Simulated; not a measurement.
A plane-wave DFT run (scalar-relativistic PAW potentials unless the input names others): input and command.

```yaml
crystal:
  lattice:
    - [3.2942177689, 0.0, 0.0]
    - [-1.6471088845, 2.8528762735, 0.0]
    - [0.0, 0.0, 32.6]
  atoms:
    - { symbol: Mg, position: [0.3333333333, 0.6666666667, 0.4672687979] }
    - { symbol: O, position: [0.6666666667, 0.3333333333, 0.4651513321] }
    - { symbol: Mg, position: [0.6666666667, 0.3333333333, 0.5327312021] }
    - { symbol: O, position: [0.3333333333, 0.6666666667, 0.5348486679] }
  periodic: [true, true, false]
basis:
  ecutwfc: 420
kpoints:
  mp_grid: { grid: [12, 12, 1] }
hamiltonian:
  xc: pbe
  dispersion: d3bj
scf:
  occupations: { method: gaussian, width: 0.02 }
  eigensolver: { kind: davidson }
output:
  forces: true
  eigenvalues: true
  stress: true
```

```bash
dft run input.yaml --threads 1 --pin off --max-ram 2560MiB --backend cpu --events-out ev --progress --plain --runs-dir out
```

Abridged log:
```
Pseudopotentials: kind: paw
Pseudopotential: Mg, paw, valence charge 10, recommended cutoff 420 eV (normal)
Pseudopotential: O, paw, valence charge 6, recommended cutoff 420 eV (normal)
Functional definition: PBE
Crystal: 4 atoms, lattice volume = 306.375 Å³
Basis set: ecut = 420 eV, 6121 PW (Γ), exchange–correlation on 48×48×450 points (8 copies of the dense FFT grid, shifted against one another)
Bands: 20, of which v1, the nominal top of the filled ones, is band 16 counted from 1 (15 counted from 0)
Symmetry: 12 space group operations
Space group: P-3m1 (ITA 164), of the structure as read, at distance tolerance 6.7e-5 Å
k-points: 19 of 144
Initial density: superposition of atomic densities (neutral atoms: chi_scale 0, normalization atom), corrected by the library's trained network
Initial wavefunctions: pseudopotential atomic-orbital guess
Functional: x = pbe(κ = 0.804, μ = 0.21951497), c = pbe(β = 0.06672455)
SCF iter   1: F=—  HF=-4987.743828 eV  |F-HF|=—  |Δ(HF+E_count)|=         —  Δρ=5.59e-4  dr2=4.24e-3  ethr=1.77e-3  ⟨swp⟩=16.4  Hψ=2295  notcnv=1  reapply=7
SCF iter   2: F=—  HF=-4987.744175 eV  |F-HF|=—  |Δ(HF+E_count)|=   3.47e-4  Δρ=3.20e-4  dr2=9.22e-4  ethr=1.32e-5  ⟨swp⟩=4.5  Hψ=1165  notcnv=0  defer=70
SCF iter   3: F=—  HF=-4987.745040 eV  |F-HF|=—  |Δ(HF+E_count)|=   8.64e-4  Δρ=2.67e-4  dr2=2.06e-4  ethr=2.88e-6  ⟨swp⟩=4.3  Hψ=1074  notcnv=0  defer=72
SCF iter   4: F=—  HF=-4987.745057 eV  |F-HF|=—  |Δ(HF+E_count)|=   1.71e-5  Δρ=7.42e-5  dr2=1.50e-5  ethr=4.59e-8  ⟨swp⟩=2.7  Hψ=1913  notcnv=0  defer=22
SCF iter   5: F=—  HF=-4987.745293 eV  |F-HF|=—  |Δ(HF+E_count)|=   2.37e-4  Δρ=1.63e-5  dr2=6.89e-7  ethr=4.59e-8  ⟨swp⟩=4.3  Hψ=983  notcnv=0  defer=25
SCF iter   6: F=-4987.745294 eV  HF=-4987.745294 eV  |F-HF|=5.51e-8  |Δ(HF+E_count)|=   1.12e-6  Δρ=4.70e-6  dr2=4.99e-8  ethr=2.15e-9  ⟨swp⟩=5.2  Hψ=1125  notcnv=0  defer=16
SCF iter   7: F=-4987.745295 eV  HF=-4987.745295 eV  |F-HF|=1.58e-9  |Δ(HF+E_count)|=   7.99e-8  Δρ=8.33e-7  dr2=1.54e-9  ethr=1.56e-10  ⟨swp⟩=3.2  Hψ=925  notcnv=0  defer=1
the search or the solves at the SCF's close seem to have found levels that the self-consistency loop had missed (the run counts 1). By its estimate they hold under 1e-12 electrons; where the run keeps them, the occupations were computed again with them
SCF 1 converged in 7 iterations: F = -4987.745295 eV  dr2 = 1.54e-9
  Residual-converged pass: ⟨swp⟩=3.0  Hψ=946  notcnv=0  max |occ|·‖R‖ = 6.4e-6 eV (tolerance 6.7e-6 eV) dr2=1.33e-9  dr2_onsite=2.44e-10  max |Δocc| = 0.0e0
SCF converged after 7 iterations
an eigenvalue changed by more than its tolerance at an iteration that met the thresholds in force, so the SCF went on 1 time: the last check found none over its tolerance
Free energy (F): -4987.745295 eV
Harris-Foulkes:  -4987.745295 eV  (|F-HF|=1.58e-9)
Internal energy: -4987.745295 eV  (E = F + TS)
E sigma→0 (E₀):  -4987.745295 eV
Fermi energy:    -3.827685 eV
  E_disp       = -0.585807  (pairwise vdW)
--- Forces (eV/Å), atoms counted from 1 ---
  atom   1  Mg     0.00000000     0.00000000     0.00721669
  atom   2  O      0.00000000     0.00000000     0.00102887
  atom   3  Mg     0.00000000     0.00000000    -0.00721669
  atom   4  O      0.00000000     0.00000000    -0.00102887
--- 2D stress c σ (N/m, compression-positive) ---
        4.809548       0.000000       0.000000
        0.000000       4.809548       0.000000
        0.000000       0.000000       0.000000
  P = ½ c Tr σ = 4.8095 N/m
  ° read free of the cell's end (the report's vacuum.weakly_bound_levels)
```

Apart from outputs, empty bands and the relaxation, which only the reference makes, the input differs from a reference run on usual settings in scf.eigensolver.kind: not typed → "davidson". The reference, at the same geometry, ended its own course with largest force 0.007 eV/Å, gap on the mesh 3.75 eV. This run converged in 7 SCF iterations with an energy at zero smearing within 0.01 meV/atom of the reference's, largest force 0.007 eV/Å, gap on the mesh 3.75 eV.

It took 8.6 s on 1 thread of Intel(R) Xeon(R) Platinum 8488C (Sapphire Rapids), on a shared host, peak memory 0.49 GiB.